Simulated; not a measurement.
This trial cell of GeP₃ was written down by chemical analogy (Cm, No. 8). Its size is a guess.

```cif
data_structure
_symmetry_space_group_name_H-M 'P 1'
_symmetry_Int_Tables_number 1
_cell_length_a 5.5737
_cell_length_b 5.5737
_cell_length_c 4.4000
_cell_angle_alpha 90.000
_cell_angle_beta 90.000
_cell_angle_gamma 36.057
_cell_volume 80.45
loop_
_atom_site_label
_atom_site_type_symbol
_atom_site_fract_x
_atom_site_fract_y
_atom_site_fract_z
_atom_site_occupancy
Ge1 Ge 0.10000 0.10000 0.92000 1
P1 P 0.90000 0.90000 0.08000 1
P2 P 0.40000 0.40000 0.42000 1
P3 P 0.60000 0.60000 0.58000 1
```

Level of theory: DFT PBE, scalar-relativistic, plane waves, PAW. Cutoff 420 eV, Gaussian smearing, Γ-centred meshes. Cell and atoms relax first on a coarse mesh, the cell is then made exact in the group found at 0.06 to 0.08 Å, and last on a converged mesh; the steps can't lower the symmetry of their start. No spin polarisation.

A guess keeps its type if space group and coordination stay and the shape of the cell changes little (axis ratios within about 15 %, angles within 6°); the volume may change.

**Question.** Does it keep its structure type, or change into something else?

**Answer.** It keeps its type. The symmetry stays Cm (No. 8). The volume per atom shrinks by 6.2 %, from 20.1 to 18.9 Å³. The shortest distance goes from 2.23 Å (Ge–P and P–P) to 2.21 Å (P–P). Counting neighbours within 15 % of an atom's shortest distance, the start has Ge 3, P 3 and the end Ge 3, P 3.

The last run used a 10×10×10 mesh for its 4-atom cell and Gaussian smearing of 0.10 eV. No dispersion correction is applied, so the spacing and binding between layers, chains or molecules are poorly described. An odd number of electrons in the primitive cell allows no gap without spin; a larger cell or a magnetic state could open one. The cell is a metal run without spin; a magnetic state may lie lower. Symmetry constrained the relaxation, so the result can be a saddle point. Another cell of the same search, in R-3m, lies 151 meV/atom lower, so this cell isn't the stable form at this level.

Cost: 3 of the runs behind this (PBE cell relaxation; inputs of 4 to 8 atoms) took 76 s to 6 min of wall time each, on one thread of Intel Xeon at 2.7 GHz. Launch command: `dft run input.yaml --threads 1 --pin off --max-ram 2560MiB --backend cpu --events-out ev --progress --plain --runs-dir out`. The hosts were shared with other jobs. The program was a development build.
